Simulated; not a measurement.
An input:

```yaml
crystal:
  lattice:
    - [0.0, 2.0732865761, 2.0732865761]
    - [2.0732865761, 0.0, 2.0732865761]
    - [2.0732865761, 2.0732865761, 0.0]
  atoms:
    - { symbol: Ti, position: [0.0, 0.0, 0.0] }
hamiltonian:
  xc: blyp
  pseudopotentials:
    kind: paw
    paw:
      Ti: "pseudopotentials/Ti.paw"
basis:
  ecutwfc: 420
  fft_grid_basis: typed
kpoints:
  mp_grid: { grid: [15, 15, 15], shift: [0, 0, 0] }
magnetization:
  spin_polarized: false
scf:
  occupations: { method: fermi_dirac, width: 0.1 }
  lower_state_search: "off"
output:
  stress: true
  write_density: true
  write_potential: true
  elf: true
  volumetric_format: npy
```

and its output:

```
Engine: dft, x86_64-unknown-linux-gnu
Pseudopotentials: kind: paw
Pseudopotential: Ti, paw, valence charge 12, recommended cutoff 420 eV (normal) 
Functional definition: BLYP
  parameter beta = 0.0042
  parameter a = 0.04918
  parameter b = 0.132
  parameter c = 0.2533
  parameter d = 0.349
  exchange = b88_x(beta = beta)
  correlation = lyp_c(a = a, b = b, c = c, d = d)
Crystal: 1 atoms, lattice volume = 17.824 Å³
Basis set: ecut = 420 eV, 339 PW (Γ), exchange–correlation on 40×40×40 points (8 copies of the dense FFT grid, shifted against one another)
Bands: 10, of which v1, the nominal top of the filled ones, is band 6 counted from 1 (5 counted from 0)
Symmetry: 48 space group operations
Space group: Fm-3m (ITA 225), of the structure as read, at distance tolerance 2.6e-5 Å
k-points: 120 of 3375
Non-local potential: Ti, projectors of the file, l = 0: 3, l = 1: 2, l = 2: 3, l = 3: 1
PAW form: soft (Blöchl's): semilocal exchange-correlation on the pseudo side does not see the compensation charge
PAW frozen core: Ti, regenerated for the run's functional, and the local potential with it (the file was generated under x = pbe(κ = 0.804, μ = 0.2195149727645171), c = pbe(β = 0.06672455060314922))
PAW one-centre angular grid: Ti, 590 points (default); XC on 64 Gauss nodes
Initial density: superposition of atomic densities (neutral atoms: chi_scale 0, normalization atom), corrected by the library's trained network
Initial wavefunctions: pseudopotential atomic-orbital guess
Functional: x = b88, c = lyp
SCF iter   1: F=—  HF=-2505.876398 eV  |F-HF|=—  |Δ(HF+E_count)|=         —  Δρ=1.32e-2  dr2=3.51e-2  ethr=1.77e-3  ⟨swp⟩=4.5  Hψ=6470  notcnv=0
SCF iter   2: F=—  HF=-2505.868332 eV  |F-HF|=—  |Δ(HF+E_count)|=   8.07e-3  Δρ=5.69e-3  dr2=3.73e-3  ethr=2.92e-4  ⟨swp⟩=3.0  Hψ=3193  notcnv=0
SCF iter   3: F=—  HF=-2505.867148 eV  |F-HF|=—  |Δ(HF+E_count)|=   1.18e-3  Δρ=1.54e-3  dr2=2.07e-4  ethr=3.11e-5  ⟨swp⟩=2.8  Hψ=2344  notcnv=0
SCF iter   4: F=—  HF=-2505.867350 eV  |F-HF|=—  |Δ(HF+E_count)|=   2.02e-4  Δρ=1.60e-4  dr2=2.51e-6  ethr=1.73e-6  ⟨swp⟩=2.5  Hψ=1721  notcnv=0
SCF iter   5: F=—  HF=-2505.867356 eV  |F-HF|=—  |Δ(HF+E_count)|=   6.16e-6  Δρ=2.22e-5  dr2=7.70e-8  ethr=2.09e-8  ⟨swp⟩=2.2  Hψ=1766  notcnv=0
SCF iter   6: F=-2505.867356 eV  HF=-2505.867356 eV  |F-HF|=1.48e-10  |Δ(HF+E_count)|=   3.33e-9  Δρ=1.52e-6  dr2=3.16e-10  ethr=6.42e-10  ⟨swp⟩=4.5  Hψ=6236  notcnv=0
SCF 1 converged in 6 iterations: F = -2505.867356 eV  dr2 = 3.16e-10
SCF converged after 6 iterations
Free energy (F): -2505.867356 eV
Harris-Foulkes:  -2505.867356 eV  (|F-HF|=1.48e-10)
Internal energy: -2505.807512 eV  (E = F + TS)
E sigma→0 (E₀):  -2505.837434 eV
Entropy (-TS):   -0.059844 eV (-59.844 meV/atom)
Fermi energy:    13.317411 eV
--- Per-component energies (eV) ---
  E_band       = -156.306843
  E_kinetic    = 272.496461
  E_local      = -830.581024  (includes V_loc(G=0)·N_el)
  E_nonlocal   = 8.583456
  E_hartree    = 341.472343
  E_xc         = -95.324239
  E_vxc        = -119.229722  (∫ρ·V_xc dr)
  E_paw        = -1056.110982  (= ΣΔE_a)
  E_vpaw       = -170.521392  (= ΣTr[D̂ρ^β])
  E_aug_tail   = 0.000110  (compensation charges beyond the density's cutoff)
  E_ewald      = -1146.360571
  E_core_change = 0.016934  (= ΣΔE_core)
  E_smearing   = -0.059844  (= −TS)
  E_closure    = 0.000000  (closes the sum)
  Σ components = -2505.867356   (vs F -2505.867356, Δ=0.00e0)
--- Stress (GPa, compression-positive) ---
        0.007615       0.000000       0.000000
        0.000000       0.007615       0.000000
        0.000000       0.000000       0.007615
  P = ⅓ Tr σ = 0.0076 GPa (0.076 kbar)
--- Band table (eV; the first three rows and the last of 120) ---
  k-point 0: bands = ["-43.2901", "-19.2764", "-19.2764", "-19.2764", "7.4446", "14.1081", "14.1081", "14.1081", "15.6861", "15.6861"]
  k-point 1: bands = ["-43.2853", "-19.3041", "-19.2799", "-19.2799", "7.5851", "14.0254", "14.1581", "14.1581", "15.6551", "15.6551"]
  k-point 2: bands = ["-43.2717", "-19.3819", "-19.2898", "-19.2898", "7.9930", "13.8092", "14.2785", "14.2785", "15.5972", "15.5972"]
  k-point 119: bands = ["-43.1420", "-19.6921", "-19.6639", "-19.4956", "11.9108", "12.7448", "13.1135", "15.3721", "16.9015", "21.2888"]
```

Run time: the BLYP equation of state behind this took 0.63 s of wall time on 2 threads of Intel Xeon 6975P-C (Granite Rapids). The host was shared with other jobs. The program was a development build.
